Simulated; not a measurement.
# Piezoelectric tensor of Zn4S3O

Level of theory: DFT PBE, scalar-relativistic, plane waves, PAW. Settings: 420 eV plane-wave cutoff, Γ-centred 8×8×4 mesh, fixed occupations. No spin polarisation.

The cell, relaxed at this level:
```
Zn S O
1.0
     3.73200    0.00000    0.00000
     0.00000    3.73200    0.00000
     0.00000    0.00000   10.26789
Zn S O
4 3 1
Direct
  0.50000 0.00000 0.59091
  0.00000 0.50000 0.86284
  0.50000 0.00000 0.13716
  0.00000 0.50000 0.40909
  0.00000 0.00000 0.72662
  0.50000 0.50000 0.00000
  0.00000 0.00000 0.27338
  0.50000 0.50000 0.50000
```

The structure comes from a generated guess, relaxed at this level; another structure or a mixture of phases may lie lower.

Question: Give the relaxed-ion proper piezoelectric stress tensor e_iJ (C/m², Voigt columns xx yy zz yz xz xy).

Answer:
```
x    0.000  0.000  0.000  0.000  0.238  0.000
y    0.000  0.000  0.000 -0.238  0.000  0.000
z    0.147 -0.147  0.000  0.000  0.000  0.000
```
Signs follow the orientation of the cell as given.

Question: With the elastic constants (GPa, Voigt order)
```
139.1  41.3  65.1   0.0   0.0   0.0
 41.3 139.1  65.1   0.0   0.0   0.0
 65.2  65.2  98.4   0.0   0.0   0.0
  0.0   0.0   0.0  45.7   0.0   0.0
  0.0   0.0   0.0   0.0  45.7   0.0
  0.0   0.0   0.0   0.0   0.0  23.4
```
find the strain coefficients d = e·C⁻¹ (pC/N).

Answer:
```
x    0.0  0.0  0.0  0.0  5.2  0.0
y    0.0  0.0  0.0 -5.2  0.0  0.0
z    1.5 -1.5  0.0  0.0  0.0  0.0
```

Run time: the PBE elastic-constant run behind this (8 atoms in its input) needed 12 min (wall time) on one thread of AMD EPYC 9R45 (Zen 5), with a peak memory of 0.96 GiB. Command: `dft run input.yaml --threads 1 --pin off --max-ram 2560MiB --backend cpu --events-out ev --progress --plain --runs-dir out`. The host was shared with other jobs. The program was a development build.
